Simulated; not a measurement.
## Run, LaAu2

The input, for the program (plane waves, PAW):

```yaml
crystal:
  lattice:
    - [-0.01637251, 3.9256053, 3.97034775]
    - [3.95856365, 0.08143393, 3.87254229]
    - [4.05566099, 3.92489719, -0.0156644]
  atoms:
    - { symbol: La, position: [0.007094, 0.010453, 0.015428] }
    - { symbol: La, position: [0.198943, 0.238307, 0.309729] }
    - { symbol: Au, position: [0.601257, 0.665932, 0.593017] }
    - { symbol: Au, position: [0.127397, 0.607402, 0.651719] }
    - { symbol: Au, position: [0.63408, 0.617709, 0.13498] }
    - { symbol: Au, position: [0.601823, 0.127678, 0.639923] }
kpoints:
  mp_grid: { grid: [4, 4, 4], shift: [0.5, 0.5, 0.5] }
magnetization:
  spin_polarized: false
scf:
  occupations: { method: fermi_dirac, width: 0.0238 }
  lower_state_search: "off"
  max_iter: 200
hamiltonian:
  pseudopotentials: { kind: paw }
  xc: pbe
basis:
  ecutwfc: 420
  fft_grid_basis: typed
output:
  forces: true
  stress: true
  eigenvalues: true
  bader: true
  populations: true
  elf: true
  write_potential: true
  volumetric_format: npy
  dos:
    e_range: [-12, 8]
    de: 0.05
    projected: { site_lists: { Au: [Au], La: [La] } }
checkpoint:
  read: saved_state
```

The run starts from an earlier solution of this cell. 

Output (shortened):

```
La: projections on atomic orbitals take those of the free atom [Kr 4d10] 4f0 5s2 5p6 5d1 6s2, of charge +0.00 (hamiltonian.pseudopotentials.projection_atoms); the dataset's partial waves leave at most 1.9e-5 of an orbital's norm unspanned inside its sphere
Pseudopotentials: kind: paw
Pseudopotential: La, paw, valence charge 11, recommended cutoff 420 eV (normal), La.paw
Pseudopotential: Au, paw, valence charge 19, recommended cutoff 420 eV (normal), Au.paw
Functional definition: PBE
  exchange = pbe_x(kappa = kappa, mu = beta*pi^2/3)
  correlation = pbe_c(beta = beta)
Crystal: 6 atoms, lattice volume = 122.523 Å³
Basis set: ecut = 420 eV, 2401 PW (Γ), exchange–correlation on 80×80×80 points (8 copies of the dense FFT grid, shifted against one another)
Bands: 59, of which v1, the nominal top of the filled ones, is band 49 counted from 1 (48 counted from 0)
Symmetry: 1 space group operations
Space group: P1 (ITA 1), of the structure as read, at distance tolerance 5.0e-5 Å
k-points: 32 of 64 (time reversal used)
Initial density: read from a saved state, or passed on in memory by an earlier SCF of this step, an earlier step, the calling program or the single point that the run made first
Functional: x = pbe(κ = 0.804, μ = 0.2195), c = pbe(β = 0.0667)
SCF iter   1: F=—  Δρ=8.90e-4  dr2=1.35e-3
SCF iter   2: F=—  Δρ=4.70e-4  dr2=4.22e-4
SCF iter   3: F=—  Δρ=1.01e-4  dr2=3.01e-5
SCF iter   4: F=—  Δρ=3.94e-5  dr2=1.78e-6
SCF iter   5: F=—  Δρ=1.06e-5  dr2=1.67e-7
SCF iter   6: F=-65099.6676 eV  Δρ=3.53e-6  dr2=2.09e-8
Free energy (F): -65099.6676 eV
Harris-Foulkes:  -65099.6676 eV  (|F-HF|=9.56e-9)
Internal energy: -65099.6517 eV  (E = F + TS)
E sigma→0 (E₀):  -65099.6597 eV
Entropy (-TS):   -0.0159 eV (-2.647 meV/atom)
Fermi energy:    19.0028 eV
--- Per-component energies (eV) ---
  E_band       = -938.7316
  E_kinetic    = 2819.4388
  E_local      = -9740.3533  (includes V_loc(G=0)·N_el)
  E_nonlocal   = 479.6713
  E_hartree    = 4240.5209
  E_xc         = -1200.9752
  E_vxc        = -1410.0284  (∫ρ·V_xc dr)
  E_paw        = -49656.2935  (= ΣΔE_a)
  E_vpaw       = -1568.5020  (= ΣTr[D̂ρ^β])
  E_aug_tail   = 0.0056  (compensation charges beyond the density's cutoff)
  E_ewald      = -12041.6664
  E_smearing   = -0.0159  (= −TS)
--- Forces (eV/Å), atoms counted from 1 ---
  atom   1  La    -0.1753    -0.3467    -0.6767
  atom   2  La    -0.2698    -0.2900     1.0613
  atom   3  Au     0.5237     2.0052    -0.0880
  atom   4  Au     0.6673    -1.2162    -0.4319
  atom   5  Au    -0.5980    -1.2093    -0.0268
  atom   6  Au    -0.1478     1.0569     0.1622
--- Stress (GPa, compression-positive) ---
       16.5313      -1.2201       0.8874
       -1.2201      17.6752      -0.4361
        0.8874      -0.4361      17.8364
  P = ⅓ Tr σ = 17.3476 GPa (173.476 kbar)
--- Löwdin populations: 6 sites ---
  site symbol       q [e]
     0     La     11.4814
     1     La     11.5122
     2     Au     18.5892
     3     Au     18.5393
     4     Au     18.6044
     5     Au     18.5591
  spilling = 0.0073 (of n_electrons = 98.0000)
--- Bader charges: 6 sites ---
  site symbol  charge [e]  shift [e]
     0     La      1.2997     0.0000
     1     La      1.2926     0.0000
     2     Au     -0.6352     0.0000
     3     Au     -0.6830     0.0000
     4     Au     -0.6560     0.0000
     5     Au     -0.6182     0.0000
```

Absolute energies hang on the potentials; compare differences alone.

Origin: a known structure type with other elements, at an estimated volume, so it need not be a known compound. Caveats: many states at the Fermi level without spin polarisation, so a magnetic state may lie lower; the k mesh is coarse if the cell is a metal; atoms or cell far from equilibrium; f levels without a U or exact exchange are poorly placed.

Run time: the run behind this (6 atoms in its input) took 2.1 min of wall time on one thread (processor not recorded). The program was a development build.
